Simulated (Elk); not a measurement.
# A metal with nuclear charge 81.54 (Tl–Pb)

Fractional nuclear charges stand for the mean of neighbouring elements (the virtual-crystal approximation); no such atom exists.

Elk 11.2.3 (with local patches), all-electron APW+lo, PBEsol, scalar-relativistic bands, R·Kmax = 7.5, lmax = 8, energies extrapolated to zero smearing, Fermi–Dirac smearing of 0.082 eV, spheres of 2.60 bohr, meshes bcc 14×14×14, fcc 14×14×14, hcp 13×13×7; all structures at 29.82 Å³/atom, hcp at c/a = 1.62. For eight real non-magnetic metals such differences agreed with a second LAPW code within 2 meV/atom on the same meshes, but the meshes themselves leave up to 10 meV/atom. N(EF) comes from the interpolated density of states. The volume was set, not relaxed.

```tsv
structure	E − E(bcc, no spin) (meV/atom)	N(EF), interpolated DOS (states/eV/atom)
bcc	0.0	0.51
fcc	-32.3	?
hcp	-13.4	?
```

Question: Give the missing entry: row "hcp", column "N(EF), interpolated DOS (states/eV/atom)".

Answer: 0.46.

Question: What belongs in the row "fcc", column "N(EF), interpolated DOS (states/eV/atom)"?

Answer: 0.50.

Time and hardware: 3 timed runs behind this took 25 to 50 s of wall time each, on one thread of Arm Neoverse N1. Launch command: `OMP_NUM_THREADS=1 elk`. The hosts were shared with other jobs, which can slow a run.
